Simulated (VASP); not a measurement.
# Settings for P₂: relaxation of the atoms

P₂, molecule in box, 2 atoms in the cell. PBE; PAW potentials P (PBE set). VASP 6.6.1.

Wanted: energy within 0.5 meV/atom; shortest distances from each atom, periodic images included within 0.002 Å.

What the run is for: geometry.

Caution: several EDIFFG values stop at the same step here, so the series hardly tests them.

POSCAR:
```
P
1.0
    9.0000000000      0.0000000000      0.0000000000
    0.0000000000      9.0000000000      0.0000000000
    0.0000000000      0.0000000000     11.0000000000
P
2
Direct
    0.5040490000      0.5118390000      0.4188760000
    0.4977240000      0.5025810000      0.5935450000
```

The series start from Plane-wave cutoff (eV): 330; Ionic threshold (EDIFFG): -0.01; Electronic threshold (eV): 1e-6; Precision mode (PREC): Accurate; Relaxation algorithm: IBRION=2. Each series keeps the choices made before it, and each single choice may use up half of a tolerance.

## Plane-wave cutoff (eV)

| Plane-wave cutoff (eV) | Energy less reference (meV/atom) | Shortest distances from each atom, periodic images included, largest deviation (Å) | SCF iterations | Time (s) |
|---|---|---|---|---|
| 230 | 12.97 | 0.0020 | 50 | 40 |
| 260 | 6.38 | 0.0007 | 51 | 49 |
| 290 | 3.24 | 0.0003 | 51 | 57 |
| 330 | 1.03 | 0.0001 | 52 | 70 |
| 410 | 0.00 | 0.0000 | 51 | 103 |
| 510 (reference) | 0.00 | 0.0000 | 52 | 156 |

Chosen: 410, the loosest value from which every tighter one stays within half of the tolerance.

## Ionic threshold (EDIFFG)

| Ionic threshold (EDIFFG) | Energy less reference (meV/atom) | Shortest distances from each atom, periodic images included, largest deviation (Å) | SCF iterations |
|---|---|---|---|
| -0.1 | 0.00 | 0.0001 | 51 |
| -0.05 | 0.00 | 0.0001 | 51 |
| -0.02 | 0.00 | 0.0001 | 51 |
| -0.01 | 0.00 | 0.0001 | 51 |
| -0.005 | 0.00 | 0.0001 | 51 |
| -0.002 (reference) | 0.00 | 0.0000 | 99 |

Chosen: -0.1.

The chosen run and the next tighter one took the same steps, so the threshold itself isn't tested here.

## Electronic threshold (eV)

| Electronic threshold (eV) | Energy less reference (meV/atom) | Shortest distances from each atom, periodic images included, largest deviation (Å) | SCF iterations |
|---|---|---|---|
| 0.0001 | 0.02 | 0.0001 | 29 |
| 1e-5 | 0.03 | 0.0001 | 34 |
| 1e-6 | 0.00 | 0.0000 | 51 |
| 1e-7 (reference) | 0.00 | 0.0000 | 61 |

Chosen: 0.0001.

## Precision mode (PREC)

| Precision mode (PREC) | Energy less reference (meV/atom) | Shortest distances from each atom, periodic images included, largest deviation (Å) | SCF iterations |
|---|---|---|---|
| Normal | 0.02 | 0.0000 | 29 |
| Accurate (reference) | 0.00 | 0.0000 | 29 |

Chosen: Normal.

## Relaxation algorithm

| Relaxation algorithm | Energy less reference (meV/atom) | Shortest distances from each atom, periodic images included, largest deviation (Å) |
|---|---|---|
| IBRION=2 | 0.00 | 0.0000 |
| IBRION=2 POTIM=0.2 | -0.01 | 0.0001 |
| IBRION=2 POTIM=0.8 | 0.06 | 0.0002 |
| IBRION=1 | 0.07 | 0.0027 |
| IBRION=1 POTIM=0.2 | -0.01 | 0.0005 |
| IBRION=1 POTIM=0.3 NFREE=3 | 0.00 | 0.0011 |
| IBRION=3 POTIM=0.2 SMASS=0.4 | 0.04 | 0.0023 |
| IBRION=3 POTIM=0.3 | no result | no result |

Chosen: IBRION=2.

## All choices together

| Input | Energy less reference (meV/atom) | Shortest distances from each atom, periodic images included, largest deviation (Å) |
|---|---|---|
| the program's defaults (naive) | 19.60 | 0.0060 |
| chosen settings | 0.03 | 0.0000 |
| reference settings throughout | 0.00 | 0.0000 |

The tolerance is met.

Values of the reference run: Shortest distances from each atom, periodic images included: 1.9, 9, 9, 9, 1.9, 9, 9, 9 Å.

## The input

INCAR:
```
SYSTEM = P
  ALGO = Normal
  EDIFF = 1E-4
  EDIFFG = -0.1
  EFERMI = MIDGAP
  ENCUT = 410
  GGA = PE
  GGA_COMPAT = .FALSE.
  IBRION = 2
  ISIF = 0
  ISMEAR = 0
  LASPH = .TRUE.
  LCHARG = .FALSE.
  LREAL = .FALSE.
  LWAVE = .FALSE.
  NELM = 120
  NELMDL = -8
  NELMIN = 4
  NSW = 120
  PREC = Normal
  SIGMA = 0.03
```

KPOINTS:
```
k-points
0
Gamma
  1 1 1
```

Commands:
```
cat potpaw_PBE.64/P/POTCAR > POTCAR
mpirun -np 1 vasp_gam > vasp.out
```

The chosen input took VASP 6.6.1 22 s on 1 core (Intel Xeon Platinum 8175M @ 2.50GHz (Skylake/Cascade Lake)), a shared host.

## An input that fails: too few bands

VASP's message: The number of bands is not sufficient to hold all electrons. I am sorry, but this calculation does not make sense. If you want to calculate only selected states, you need to set either EFERMI or EREF. EREF specifies around which energy states are supposed to be calculated. I found NBANDS = 4, NELECT = ….

Changes against the starting input:
```
- NSW = 120
- NELM = 120
+ NSW = 30
+ NELM = 94
+ NBANDS = 4
```
